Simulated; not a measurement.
# Sr on Mg(0001): change of the work function, part 3 of 5

Wanted: Δφ(θ) for Sr/Mg(0001), starting from the hcp site.

Plane-wave DFT, RPBE, built-in PAW (the session's first sound run).

So far, work function, upper face (eV): step 2 (the clean slab) 3.67; step 3 (37 atoms, coverage 0.111 ML, cell 3x3) 2.38.

**4. Adsorbate added, k-mesh 6×6×1, coverage 0.25 ML**

System of this step: Sr/Mg(0001). The cell holds 17 atoms: 16 Mg and 1 Sr. Its edges and angles: a = 6.420 Å, b = 6.420 Å, c = 28.897 Å, α = 90.0°, β = 90.0°, γ = 60.0°. Vacuum lies along c.

Another coverage, to see how the dipoles act on each other as their distance changes.

Input file input.yaml:

```yaml
crystal:
  lattice:
    - [6.4199999999, 0.0, 0.0]
    - [3.21, 5.5598830922, 0.0]
    - [0.0, 0.0, 28.8968363829]
  atoms:
    - { symbol: Mg, position: [0.3333333333, 0.3333333333, 0.3114527791] }
    - { symbol: Mg, position: [0.0, 0.0, 0.4016536566] }
    - { symbol: Mg, position: [0.3333333333, 0.3333333333, 0.4924377978] }
    - { symbol: Mg, position: [0.0, 0.0, 0.584659955] }
    - { symbol: Mg, position: [0.3333333333, 0.8333333333, 0.3114527791] }
    - { symbol: Mg, position: [0.0, 0.5, 0.4016536566] }
    - { symbol: Mg, position: [0.3333333333, 0.8333333333, 0.4924377978] }
    - { symbol: Mg, position: [0.0, 0.5, 0.584659955] }
    - { symbol: Mg, position: [0.8333333333, 0.3333333333, 0.3114527791] }
    - { symbol: Mg, position: [0.5, 0.0, 0.4016536566] }
    - { symbol: Mg, position: [0.8333333333, 0.3333333333, 0.4924377978] }
    - { symbol: Mg, position: [0.5, 0.0, 0.584659955] }
    - { symbol: Mg, position: [0.8333333333, 0.8333333333, 0.3114527791] }
    - { symbol: Mg, position: [0.5, 0.5, 0.4016536566] }
    - { symbol: Mg, position: [0.8333333333, 0.8333333333, 0.4924377978] }
    - { symbol: Mg, position: [0.5, 0.5, 0.584659955] }
    - { symbol: Sr, position: [0.3333333333, 0.3333333333, 0.6885472209] }
kpoints:
  mp_grid: { grid: [6, 6, 1] }
hamiltonian:
  xc: rpbe
scf:
  occupations: { method: fermi_dirac, width: 0.1 }
  convergence: { dr2_threshold: 1.0e-08 }
efield:
  axis: 3
  dipole_correction: true
  ramp_position: 0.97
  ramp_width: 0.06
relax:
  f_tol: 0.02
  max_steps: 60
  constraints: [{ sites: [0, 1, 4, 5, 8, 9, 12, 13] }]
output:
  bader: true
  dos: { projected: true, e_range: [-8, 4] }
  write_potential: true
  write_density: true
  volumetric_format: npy
  elf: true
```

Run with:

```bash
$ dft run input.yaml --threads 4 --pin off --max-ram 12288MiB --backend cpu --events-out ev --progress --plain --runs-dir out
```

Numbers of over 12 decimals in the logs are rounded to 6 here.

What it wrote:

```text
[...]
Crystal: 17 atoms, lattice volume = 1031.457 Å³
Basis set: ecut = 420 eV, 20221 PW (Γ), exchange–correlation on 90×90×400 points (8 copies of the dense FFT grid, shifted against one another)
Bands: 102, of which v1, the nominal top of the filled ones, is band 85 counted from 1 (84 counted from 0)
Symmetry: 6 space group operations
[...]
k-points: 7 of 36 (time reversal used)
[...]
SCF iter   1: F=—  HF=-34375.090436 eV  |F-HF|=—  |Δ(HF+E_count)|=         —  Δρ=4.22e-3  dr2=1.35e1  ethr=1.77e-3  p=0.552 e·Å  D=9.68e-2 V/Å  ΔV_dip=-2.80 eV  dr2_dipole=9.67e0  V_vac-E_F(+/−)=1.02/3.82 eV  ⟨swp⟩=14.0  Hψ=4013  notcnv=0
[...]
SCF iter  11: F=-34374.521275 eV  HF=-34374.521275 eV  |F-HF|=1.37e-9  |Δ(HF+E_count)|=   1.83e-8  Δρ=2.63e-7  dr2=2.27e-9  ethr=5.88e-12  p=0.210 e·Å  D=3.68e-2 V/Å  ΔV_dip=-1.06 eV  dr2_dipole=2.33e-10  V_vac-E_F(+/−)=2.59/3.65 eV  ⟨swp⟩=11.3  Hψ=3967  notcnv=0
SCF 1 converged in 11 iterations: F = -34374.521275 eV  dr2 = 2.27e-9
[...]
relax step   1: F+E_penalty+E_count = -34374.52127475 eV  Δ(F+E_penalty+E_count) = +0.000e0 eV  max|allowed force component| = 2.225e-1 eV/Å  Δτ_max = 0.0000 Å  (11 SCF iters, accepted)
[...]
SCF iter   8: F=-34374.549461 eV  HF=-34374.549461 eV  |F-HF|=3.71e-10  |Δ(HF+E_count)|=   2.72e-8  Δρ=1.85e-7  dr2=1.26e-9  ethr=5.88e-12  p=0.212 e·Å  D=3.73e-2 V/Å  ΔV_dip=-1.08 eV  dr2_dipole=1.77e-10  V_vac-E_F(+/−)=2.57/3.65 eV  ⟨swp⟩=11.1  Hψ=3963  notcnv=0
SCF 2 converged in 8 iterations: F = -34374.549461 eV  dr2 = 1.26e-9
relax step   2: F+E_penalty+E_count = -34374.54946057 eV  Δ(F+E_penalty+E_count) = -2.819e-2 eV  max|allowed force component| = 1.441e-1 eV/Å  Δτ_max = 0.1062 Å  (8 SCF iters, accepted)
SCF iter   1: F=—  HF=-34374.565027 eV  |F-HF|=—  |Δ(HF+E_count)|=         —  Δρ=6.42e-4  dr2=8.87e-3  ethr=6.75e-5  p=0.212 e·Å  D=3.73e-2 V/Å  ΔV_dip=-1.08 eV  dr2_dipole=2.30e-3  V_vac-E_F(+/−)=2.57/3.65 eV  ⟨swp⟩=7.0  Hψ=2267  notcnv=0
[...]
SCF iter   8: F=-34374.566470 eV  HF=-34374.566470 eV  |F-HF|=8.29e-10  |Δ(HF+E_count)|=   4.41e-8  Δρ=2.59e-7  dr2=3.14e-9  ethr=5.88e-12  p=0.218 e·Å  D=3.82e-2 V/Å  ΔV_dip=-1.10 eV  dr2_dipole=5.97e-10  V_vac-E_F(+/−)=2.55/3.65 eV  ⟨swp⟩=11.1  Hψ=4344  notcnv=0
SCF 3 converged in 8 iterations: F = -34374.566470 eV  dr2 = 3.14e-9
[...]
relax step   3: F+E_penalty+E_count = -34374.56647037 eV  Δ(F+E_penalty+E_count) = -1.701e-2 eV  max|allowed force component| = 2.721e-2 eV/Å  Δτ_max = 0.1763 Å  (8 SCF iters, accepted)
[...]
relax step   4: F+E_penalty+E_count = -34374.56726044 eV  Δ(F+E_penalty+E_count) = -7.901e-4 eV  max|allowed force component| = 1.221e-2 eV/Å  Δτ_max = 0.0917 Å  (8 SCF iters, accepted)
SCF iter   1: F=—  HF=-34374.567993 eV  |F-HF|=—  |Δ(HF+E_count)|=         —  Δρ=1.28e-4  dr2=2.86e-3  ethr=1.09e-5  p=0.220 e·Å  D=3.86e-2 V/Å  ΔV_dip=-1.12 eV  dr2_dipole=9.68e-4  V_vac-E_F(+/−)=2.53/3.65 eV  ⟨swp⟩=3.6  Hψ=1681  notcnv=0
[...]
SCF iter   7: F=-34374.567634 eV  HF=-34374.567634 eV  |F-HF|=3.39e-9  |Δ(HF+E_count)|=   1.69e-8  Δρ=2.84e-7  dr2=3.45e-9  ethr=5.88e-12  p=0.220 e·Å  D=3.86e-2 V/Å  ΔV_dip=-1.12 eV  dr2_dipole=9.43e-10  V_vac-E_F(+/−)=2.53/3.65 eV  ⟨swp⟩=10.9  Hψ=4290  notcnv=0
SCF 5 converged in 7 iterations: F = -34374.567634 eV  dr2 = 3.45e-9
relax step   5: F+E_penalty+E_count = -34374.56763384 eV  Δ(F+E_penalty+E_count) = -3.734e-4 eV  max|allowed force component| = 3.943e-3 eV/Å  Δτ_max = 0.0217 Å  (7 SCF iters, accepted)
[...]
SCF converged after 7 iterations
Free energy (F): -34374.567634 eV
[...]
Internal energy: -34374.231576 eV  (E = F + TS)
E sigma→0 (E₀):  -34374.399605 eV
Entropy (-TS):   -0.336058 eV (-19.768 meV/atom)
Fermi energy:    0.597542 eV
Dipole field:    D = 0.038594 V/Å  (p = 0.219995 e·Å, saw-weighted, corrected)
Work function:   Φ+ = 2.5315 eV   Φ− = 3.6467 eV
[...]
--- Forces (eV/Å), atoms counted from 1 ---
  atom   1  Mg     0.00000000     0.00000000    -0.08027023
  atom   2  Mg    -0.00000000    -0.00000000     0.08860868
  atom   3  Mg     0.00000000    -0.00000000    -0.00290149
  atom   4  Mg    -0.00000000    -0.00000000    -0.00127673
  atom   5  Mg    -0.00747626     0.00431642    -0.07091376
  atom   6  Mg    -0.01812407     0.01046394     0.07162938
  atom   7  Mg     0.00198541    -0.00114628    -0.00394328
  atom   8  Mg     0.00001885    -0.00001088     0.00258481
  atom   9  Mg    -0.00000000    -0.00863284    -0.07091376
  atom  10  Mg    -0.00000000    -0.02092787     0.07162938
  atom  11  Mg     0.00000000     0.00229256    -0.00394328
  atom  12  Mg     0.00000000     0.00002177     0.00258481
  atom  13  Mg     0.00747626     0.00431642    -0.07091376
  atom  14  Mg     0.01812407     0.01046394     0.07162938
  atom  15  Mg    -0.00198541    -0.00114628    -0.00394328
  atom  16  Mg    -0.00001885    -0.00001088     0.00258481
  atom  17  Sr    -0.00000000     0.00000000    -0.00225097
  max |Σ_I F_I| component: 1.93e-5 eV/Å
--- Band table (eV; the first three rows and the last of 7) ---
  k-point 0: bands = [... 81 lower, -0.5563, -0.4630, -0.4630, -0.4471, 0.2480, 0.5650, 0.5650, 0.7751, ... 13 higher]
  k-point 1: bands = [... 81 lower, -0.3183, -0.1201, -0.1042, 0.2928, 0.3653, 0.5506, 0.6167, 0.9799, ... 13 higher]
  k-point 2: bands = [... 81 lower, -0.3730, -0.2736, 0.6474, 0.6526, 0.7212, 1.1710, 1.2516, 1.3157, ... 13 higher]
  k-point 6: bands = [... 81 lower, 0.3196, 0.3334, 0.5144, 0.6808, 0.7120, 0.9191, 0.9445, 0.9618, ... 13 higher]
--- Relaxed structure (5 steps of the walk, 5 accepted, 0 SCFs on fresh bases) ---
  F+E_penalty+E_count = -34374.56763384 eV   max|allowed force component| = 3.943e-3 eV/Å
  atoms:
    - { symbol: Mg, position: [0.333333, 0.333333, 0.311453] }
    - { symbol: Mg, position: [1.632680918509386e-17, 1.6326809185093856e-17, 0.401654] }
    - { symbol: Mg, position: [0.333333, 0.333333, 0.491520] }
    - { symbol: Mg, position: [1.632680918509386e-17, 1.6326809185093856e-17, 0.596858] }
    - { symbol: Mg, position: [0.333333, 0.833333, 0.311453] }
    - { symbol: Mg, position: [0.0, 0.500000, 0.401654] }
    - { symbol: Mg, position: [0.329995, 0.835002, 0.493300] }
    - { symbol: Mg, position: [-0.00110262, 0.500551, 0.582228] }
    - { symbol: Mg, position: [0.833333, 0.333333, 0.311453] }
    - { symbol: Mg, position: [0.500000, 1.6326809185497756e-17, 0.401654] }
    - { symbol: Mg, position: [0.835002, 0.329995, 0.493300] }
    - { symbol: Mg, position: [0.500551, -0.00110262, 0.582228] }
    - { symbol: Mg, position: [0.833333, 0.833333, 0.311453] }
    - { symbol: Mg, position: [0.5, 0.500000, 0.401654] }
    - { symbol: Mg, position: [0.835002, 0.835002, 0.493300] }
    - { symbol: Mg, position: [0.500551, 0.500551, 0.582228] }
    - { symbol: Sr, position: [0.333333, 0.333333, 0.685784] }
--- Bader charges: 17 sites ---
  site symbol  charge [e]  shift [e]
     0     Mg      0.0580     0.0000
     1     Mg      0.0231     0.0000
     2     Mg     -0.2045     0.0000
     3     Mg      0.1179     0.0000
     4     Mg      0.0390     0.0000
     5     Mg     -0.0390     0.0000
     6     Mg      0.0177     0.0000
     7     Mg     -0.2605     0.0000
     8     Mg      0.0390     0.0000
     9     Mg     -0.0390     0.0000
    10     Mg      0.0177     0.0000
    11     Mg     -0.2603     0.0000
    12     Mg      0.0390     0.0000
    13     Mg     -0.0390     0.0000
    14     Mg      0.0177     0.0000
    15     Mg     -0.2603     0.0000
    16     Sr      0.7335     0.0000
  estimated error of the sums over rays = 3.1e-4 e
```

Wall time 100 s (4 threads of Arm Neoverse V2, shared host); peak memory 2.5 GiB.

Relaxation path:

```
step  energy less that of the first step (eV)  largest force component (eV/Å)
   1                                   0.0000                          0.2225
   2                                  -0.0282                          0.1441
   3                                  -0.0452                          0.0272
   4                                  -0.0460                          0.0122
   5                                  -0.0464                          0.0039
```

Forces are held to the 6 operations that the run works with; a distortion that breaks them can't arise in this run.

The atoms that moved most (Å):

```
atom      dx      dy      dz  length
 Mg4   0.000   0.000   0.352   0.352
Sr17   0.000   0.000  -0.080   0.080
 Mg8  -0.005   0.003  -0.070   0.071
Mg12   0.000  -0.006  -0.070   0.071
Mg16   0.005   0.003  -0.070   0.071
Mg11   0.000  -0.019   0.025   0.031
Mg15   0.016   0.009   0.025   0.031
 Mg7  -0.016   0.009   0.025   0.031
```

Numbers from this step:

```yaml
energy_at_zero_smearing: -34374.3996 eV
work_function_upper_face: 2.531 eV
work_function_lower_face: 3.647 eV
dipole_along_the_normal: 0.2200 e·Å
step_between_the_vacuum_levels: -1.115 eV
```

Running mean over 2.60652 Å of the planar mean; the ramp of the sawtooth is left out. Electron's electrostatic potential energy less the Fermi level against z:

z (Å), electron's electrostatic potential energy less the Fermi level (eV) and a bar from the least value:
```
        4       3.65 ##############################
        5       3.63 ##############################
        6       3.50 #############################
        7       2.46 #########################
        8      -2.19 #######
        9      -4.10 
       10      -4.12 
       11      -4.10 
       12      -4.06 
       13      -3.94 #
       14      -4.08 
       15      -3.99 
       16      -3.74 #
       17      -4.03 
       18      -2.56 ######
       19      -1.23 ###########
       20      -1.48 ##########
       21      -0.27 ###############
       22       1.86 #######################
       23       2.37 #########################
       24       2.49 ##########################
       25       2.52 ##########################
```

The density of states has structure finer than the step of the table below, so its rows give means over 0.25 eV, whole bins alone (the curve runs from -8 to 1.95 eV). Peaks (eV: height): -1.740: 21.8, -0.990: 21.3, 0.150: 23.8, 1.110: 17.6, 1.170: 18.6, 1.560: 19.5, 1.680: 23.2.

Table of density of states by energy, zero at the Fermi level; means over each step:

```
energy (eV)  density of states (states/eV a cell)
      -6.75                                     0
      -6.50                                 0.801
      -6.25                                  1.46
      -6.00                                  1.48
      -5.75                                  2.33
      -5.50                                  3.61
      -5.25                                  2.83
      -5.00                                  2.90
      -4.75                                  3.50
      -4.50                                  3.64
      -4.25                                  3.62
      -4.00                                  5.63
      -3.75                                  4.95
      -3.50                                  3.49
      -3.25                                  5.33
      -3.00                                  6.68
      -2.75                                  5.89
      -2.50                                  4.77
      -2.25                                  5.81
      -2.00                                  8.01
      -1.75                                  7.94
      -1.50                                  5.42
      -1.25                                  6.24
      -1.00                                  10.6
      -0.75                                  9.72
      -0.50                                  6.11
      -0.25                                  7.89
       0.00                                  10.1
       0.25                                  7.54
       0.50                                  10.6
       0.75                                  9.65
       1.00                                  11.6
       1.25                                  13.5
       1.50                                  14.0
       1.75                                  15.0
```

Projected DOS per atom over height of the atomic layer and energy from the Fermi level. Layers: Mg4 Mg4 Mg4 Mg4 Sr from below.

Ten even steps from '_' (0.00 states/eV) to '@' (0.98 states/eV), each cell a mean:
```
__________
....____..
..........
......::==
........@@
........++
::..::::++
::::::..++
==----==::
::::::::..
--------..
::::::::..
::::::::__
::::::--__
..::::::__
..::::..__
..::::..__
__....____
__..______
__________
__________
__________
```
Columns: height of the atomic layer (Å) from 9 to 19.8 (not evenly spaced); rows upwards: energy from the Fermi level (eV) from -7.96 to 1.95.

Valence density in the ca plane at fractional y = 0.330, with atoms of Mg and Sr within 0.2 Å of it. It is the smooth field of the valence electrons, not physical close to the nuclei.

Ten steps, logarithmic in the rise over the least value, from '0' (0 e/Å³) to '9' (22 e/Å³), each cell a mean:
```
00000000012210000000000000000000000000000000
00000000147730000000000000000000000000000000
00000000169951000000000000000000000000000000
00000000158730000000000000000000000000000000
00000000013210000000000000000000000000000000
00000000000000000000000000000000000000000000
00000000000000000000000000000000000000000000
00000000000000000000000000000000000000000000
00000000001100000000000123321000000000000000
00000000135410000000000245542000000000000000
00000000169830000000001355553100000000000000
00000000179840000000001355553100000000000000
00000000136510000000000245542000000000000000
00000000001100000000000123321000000000000000
00000000000000000000000001100000000000000000
00000000000000000000000000000000000000000000
00000000000000000000000000000000000000000000
```
Columns run along c (16.0 Å, from fractional 0.36 to 0.92 of the cell), rows up along a (6.4 Å). Atoms in or near the plane, at fractional coordinates: Mg at (0.49, 0.33), Mg at (0.49, 0.84), Sr at (0.69, 0.33).

ELF in the ca plane at fractional y = 0.330, with atoms of Mg and Sr within 0.2 Å of it. It is the smooth field of the valence electrons, not physical close to the nuclei.

Ten even steps from '0' (0.00) to '9' (0.84), each cell a mean:
```
66545665201103665456775432223343321000000000
67777764134421567778765432222222110000000000
67888773143330467888765322222221110000000000
67887764134421567788765432222222110000000000
66655665212103565556775432223333221000000000
54211356532245642113676431112345432110000000
53100245666666531002575310001246664321000000
53100256655566541012664112210025776531100000
65323465311125653235752158863113788642100000
67766764123312566667741599997202688753210000
67888773143421567777632794499412589864210000
67888773143431567777632793399412589864210000
67777764124312566677731599997202688753210000
65433565311125654335752268973113788643100000
53100256654566541013663112310025776532100000
53100245666666531002575310000246664321000000
54211356532346642113676431112355542110000000
```
Columns run along c (16.0 Å, from fractional 0.36 to 0.92 of the cell), rows up along a (6.4 Å). Atoms in or near the plane, at fractional coordinates: Mg at (0.49, 0.33), Mg at (0.49, 0.84), Sr at (0.69, 0.33).

Electrostatic potential energy in the ca plane at fractional y = 0.330, with atoms of Mg and Sr within 0.2 Å of it. With pseudopotentials it is smooth inside the atoms' cores, unlike the true potential.

Ten even steps from '0' (-48 eV) to '9' (4 eV), each cell a mean:
```
99999999876689999999999999999999999999999999
99999999740058999999999999999999999999999999
99999999710028999999999999999999999999999999
99999999730058999999999999999999999999999999
99999999875678999999999999999999999999999999
99888999998899998889999999999999999999999999
99888899999999998888999999999999999999999999
99888899999999998888999988888999999999999999
99988999987889999889999875568899999999999999
99999999853478999999998730036899999999999999
99999998710048999999998500004889999999999999
99999998610048999999998500004889999999999999
99999999852378999999998720026899999999999999
99988999987789999889999875568899999999999999
99888899999999998888999988888999999999999999
99888899999999998888999999999999999999999999
99888999998899998889999999999999999999999999
```
Columns run along c (16.0 Å, from fractional 0.36 to 0.92 of the cell; values clipped at the 3rd and 97th percentile), rows up along a (6.4 Å). Atoms in or near the plane, at fractional coordinates: Mg at (0.49, 0.33), Mg at (0.49, 0.84), Sr at (0.69, 0.33).

The relaxation took 5 steps and lowered the energy by 0.046 eV; the largest force on the free atoms ends at 0.0039 eV/Å.

By hand: a sheet of dipoles makes a step −p/(ε₀A) in the electron's potential. With e/ε₀ = 180.95 V·Å, p = 0.2200 e·Å and A = 35.69 Å², that is −180.95 × (0.2200) / 35.69 = -1.115 eV, and the two vacuum levels of the run differ by -1.115 eV.

The covered face has 2.53 eV, -1.14 eV against the clean one; the bare back face has moved by -0.03 eV, a measure of how thin the slab is.

**5. Work function against coverage**

This step: plane-wave DFT, RPBE, built-in PAW; work function against coverage.

The runs are now put side by side.

Numbers from this step:

| Quantity | Value |
| --- | --- |
| work function of the clean face | 3.673 eV |
| largest change of the work function | -1.294 eV |

The work function of the covered face by coverage:

```
coverage (adsorbates/nm²)  work function of the covered face (eV)
                     0.00                                    3.67
                     1.25                                    2.38
                     2.80                                    2.53
```

The dipole per adsorbate comes from the change of the cell's dipole. Coverage, by row:

```
coverage (1/nm²)  coverage (ML)  work function (eV)  change (eV)  dipole per adsorbate, positive end outwards (debye)  mean height of the added atoms over the highest substrate atom (Å)
           1.245         0.1111               2.379       -1.294                                                2.728                                                               2.639
           2.802           0.25               2.531       -1.141                                                 1.05                                                                2.57
```

(Part 3 of 5 ends here.)

[Logs are printed without paths, hosts, clocks, repeated set-up lines and the standing remarks that a program may print on its own settings, such as how far it seeks lower states.]

[Hosts, paths, dates, database ids (printed as entryN), source tags and the programs' standing remarks are cut or masked in the printed files.]

[Maps of the electrostatic potential energy from the program leave out the sawtooth potential of an applied field or a dipole correction, so their vacuum need not be flat; planar profiles and work functions include it.]

[The density of states shown here was stored with 400 of the rows of the run's finer table, so its peaks can read low, often by over a quarter, or be missed, and its means over a window can be off by a tenth or more.]
